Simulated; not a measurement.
# GdCo2B2 (ThCr2Si2 type): a single-point run

Wanted: a converged single-point run for GdCo2B2 (ThCr2Si2 type), and a check of what comes out. The structure is shown as the input types it.

Program: an electronic-structure code. Level of theory: DFT PBE, spin-orbit coupling, plane waves, PAW. These are calculated values, not measurements.

### Step 1. The system as given

It takes space group I4/mmm (No. 139, tetragonal). Conventional cell: a = 2.489 Å, b = 2.489 Å, c = 6.702 Å, α = 90.00°, β = 90.00°, γ = 90.00°. Gd (site symmetry 4/mmm) is surrounded by 10 B at 2.04 to 2.31 Å and 8 Co at 2.09 Å. Co (site symmetry -4m2) has 4 B at 1.40 Å as nearest neighbours. B (site symmetry 4mm) has 4 Co at 1.40 Å as nearest neighbours.

As a file:

```
CELL_PARAMETERS angstrom
-1.24436 1.24436 3.35121
1.24436 -1.24436 3.35121
1.24436 1.24436 -3.35121
ATOMIC_POSITIONS crystal
Gd 0.00000 0.00000 0.00000
Co 0.75000 0.25000 0.50000
Co 0.25000 0.75000 0.50000
B 0.34486 0.34486 0.00000
B 0.65514 0.65514 0.00000
```

### Step 2. The calculation

File input.yaml:

```yaml
crystal:
  lattice:
    - [-1.24435949, 1.24435949, 3.35120997]
    - [1.24435949, -1.24435949, 3.35120997]
    - [1.24435949, 1.24435949, -3.35120997]
  atoms:
    - { symbol: Gd, position: [0.0, 0.0, 0.0], spin: 7.0, spin_axis: [0.0, 0.0, 1.0] }
    - { symbol: Co, position: [0.75, 0.25, 0.5], spin: 1.5, spin_axis: [0.0, 0.0, 1.0] }
    - { symbol: Co, position: [0.25, 0.75, 0.5], spin: 1.5, spin_axis: [0.0, 0.0, 1.0] }
    - { symbol: B, position: [0.3448556804, 0.3448556804, 0.0] }
    - { symbol: B, position: [0.6551443196, 0.6551443196, 0.0] }
basis:
  ecutwfc: 420
  ecutrho_ratio: 4
kpoints:
  mp_grid: { grid: [12, 12, 12] }
hamiltonian:
  xc: pbe
scf:
  occupations: { method: gaussian, width: 0.05 }
  max_iter: 50
output:
  forces: true
  stress: true
magnetization:
  noncollinear: true
  spin_orbit: true
```

The run is started by

```
dft run input.yaml --threads 4 --pin off --max-ram 8192MiB --backend cpu --events-out ev --progress --plain --runs-dir out
```

**Question.** How will this run end, and is anything wrong with its input?

The run converged and reported no error, with warnings (stress scf threshold loose). It gives a pressure of 1582 GPa and a largest force of 32.7 eV/Å, which is large; a structure far from rest gives such values too, whatever the setting.

All distances are much too short, so cores begin to overlap. The shortest distance in the input is 1.40 Å, between atoms 2 (Co) and 4 (B).

Fix: use the intended lattice or bond lengths.

Run times: of two timed runs behind this (inputs of 5 atoms), the shorter took 26 s of wall time and the longer 95 s, on 4 threads of AMD EPYC 9R45 (Zen 5). The hosts were shared with other jobs. The program was a development build.
